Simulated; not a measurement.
**KCoS2: input and output**

The input, for the program (plane waves, PAW):

```yaml
crystal:
  lattice:
    - [3.48149539, 5.54869574, 0.0]
    - [3.48149539, -5.54869574, 0.0]
    - [2.11148678, 0.0, -4.90281553]
  atoms:
    - { symbol: Co, position: [0.999, 0.001, 0.75] }
    - { symbol: Co, position: [0.001, 0.999, 0.25] }
    - { symbol: K, position: [0.35, 0.65, 0.75] }
    - { symbol: K, position: [0.65, 0.35, 0.25] }
    - { symbol: S, position: [0.313, 0.083, 0.878] }
    - { symbol: S, position: [0.917, 0.687, 0.622] }
    - { symbol: S, position: [0.687, 0.917, 0.122] }
    - { symbol: S, position: [0.083, 0.313, 0.378] }
  symmetry: { tolerance: 0.0003 }
kpoints:
  mp_grid: { grid: [5, 5, 6], shift: [0, 0, 0] }
  band_path:
    path:
      - [0.0, 0.0, 0.0]
      - [0.5, -0.5, 0.0]
      - [0.5, -0.5, -0.5]
      - [0.0, 0.0, -0.5]
      - [0.0, 0.0, 0.0]
      - [0.0, -0.5, -0.5]
      - [0.0, 0.0, 0.0]
      - [0.0, -0.5, 0.0]
    npoints: 10
magnetization:
  spin_polarized: false
scf:
  occupations: { method: fermi_dirac }
  lower_state_search: "off"
  max_iter: 200
hamiltonian:
  pseudopotentials: { kind: paw }
  xc: r2scan
basis:
  ecutwfc: 500
  fft_grid_basis: typed
output:
  forces: true
  stress: true
  eigenvalues: true
  bader: true
  populations: true
  elf: true
  write_potential: true
  volumetric_format: npy
  dos:
    e_range: [-12, 8]
    de: 0.05
    projected: { site_lists: { Co: [Co], K: [K], S: [S] } }
checkpoint:
  read: saved_state
```

Run as

```sh
dft run input.yaml --threads 1 --pin off --max-ram 2560MiB --backend cpu --events-out ev --progress --plain --runs-dir out
```

The saved state is an earlier solution for the same cell, perhaps on another mesh. 

Excerpt of what it printed:

```
Pseudopotentials: kind: paw
Pseudopotential: Co, paw, valence charge 17, recommended cutoff 500 eV (meta_gga), Co.paw
Pseudopotential: K, paw, valence charge 9, recommended cutoff 500 eV (meta_gga), K.paw
Pseudopotential: S, paw, valence charge 6, recommended cutoff 500 eV (meta_gga), S.paw
Functional definition: r2SCAN
  exchange = r2scan_x(k0 = k0, k1 = k1, a1 = a1)
  correlation = r2scan_c
Crystal: 8 atoms, lattice volume = 189.423 Å³
Basis set: ecut = 500 eV, 4817 PW (Γ), exchange–correlation on 192×192×160 points (64 copies of the dense FFT grid, shifted against one another)
Bands: 46, of which v1, the nominal top of the filled ones, is band 38 counted from 1 (37 counted from 0)
Symmetry: 4 space group operations
Space group: C2/c (ITA 15), of the structure as read, at distance tolerance 1.7e-3 Å
k-points: 48 of 150
Initial density: read from a saved state, or passed on in memory by an earlier SCF of this step, an earlier step, the calling program or the single point that the run made first
Functional: x = r2scan, c = r2scan; τ floored in thin density (d = 2e-4 eV/Å³)
SCF iter   1: F=-16976.6620 eV  Δρ=3.77e-3  dr2=2.90e-3  dr2_τ=2.81e-3
SCF iter   2: F=-16976.6653 eV  Δρ=5.17e-4  dr2=3.17e-4  dr2_τ=4.77e-5
SCF iter   3: F=-16976.6654 eV  Δρ=2.91e-4  dr2=1.04e-4  dr2_τ=8.83e-6
SCF iter   4: F=-16976.6655 eV  Δρ=8.54e-5  dr2=1.43e-5  dr2_τ=2.17e-6
SCF iter   5: F=-16976.6656 eV  Δρ=7.16e-5  dr2=6.78e-6  dr2_τ=4.78e-7
SCF iter   6: F=-16976.6656 eV  Δρ=1.15e-5  dr2=1.01e-7  dr2_τ=4.29e-8
SCF iter   7: F=-16976.6656 eV  Δρ=4.30e-6  dr2=1.75e-8  dr2_τ=1.57e-9
Free energy (F): -16976.6656 eV
Harris-Foulkes:  -16976.6656 eV  (|F-HF|=3.07e-9)
Internal energy: -16976.4615 eV  (E = F + TS)
E sigma→0 (E₀):  -16976.5635 eV
Entropy (-TS):   -0.2041 eV (-25.514 meV/atom)
Fermi energy:    5.3764 eV
--- Per-component energies (eV) ---
  E_band       = -1197.1869
  E_kinetic    = 1833.4943
  E_local      = -12215.7129  (includes V_loc(G=0)·N_el)
  E_nonlocal   = 1055.5990
  E_hartree    = 5174.8836
  E_xc         = -944.8665
  E_vxc        = -1203.3282  (∫ρ·V_xc dr)
  E_paw        = -7061.6187  (= ΣΔE_a)
  E_vpaw       = -1086.5012  (= ΣTr[D̂ρ^β])
  E_aug_tail   = 0.0000  (compensation charges beyond the density's cutoff)
  E_vtau       = 69.4838  (kinetic-family band-sum trace: ∫τ·v_τ [+ j·A + Jᵃ·Aᵃ] dr)
  E_ewald      = -4816.8187
  E_core_change = -1.4219  (= ΣΔE_core)
  E_smearing   = -0.2041  (= −TS)
--- Forces (eV/Å), atoms counted from 1 ---
  atom   1  Co     0.0000    -0.2325     0.0000
  atom   2  Co     0.0000     0.2325     0.0000
  atom   3  K      0.0000     0.3287     0.0000
  atom   4  K      0.0000    -0.3287     0.0000
  atom   5  S     -0.8066    -1.3651    -0.9657
  atom   6  S      0.8066    -1.3651     0.9657
  atom   7  S      0.8066     1.3651     0.9657
  atom   8  S     -0.8066     1.3651    -0.9657
--- Stress (GPa, compression-positive) ---
       -3.6879       0.0000      -0.4598
        0.0000      -4.9803       0.0000
       -0.4598       0.0000      -6.9666
  P = ⅓ Tr σ = -5.2116 GPa (-52.116 kbar)
--- Löwdin populations: 8 sites ---
  site symbol       q [e]
     0     Co     16.3559
     1     Co     16.3559
     2      K      8.2710
     3      K      8.2710
     4      S      6.5479
     5      S      6.5479
     6      S      6.5479
     7      S      6.5479
  spilling = 0.0073 (of n_electrons = 76.0000)
--- Bader charges: 8 sites ---
  site symbol  charge [e]  shift [e]
     0     Co      0.6834     0.0070
     1     Co      0.6834     0.0070
     2      K      0.8326     0.0000
     3      K      0.8326     0.0000
     4      S     -0.7580     0.0035
     5      S     -0.7580     0.0035
     6      S     -0.7580     0.0035
     7      S     -0.7580     0.0035
```

Origin: a known structure type with other elements, at an estimated volume, so it need not be a known compound. Caveats: no spin polarisation, so a magnetic state may lie lower; atoms or cell far from equilibrium.

Run time, from a saved density: 2.9 min on 1 thread of Arm Neoverse V1, on a shared host, peak memory 1 GiB.
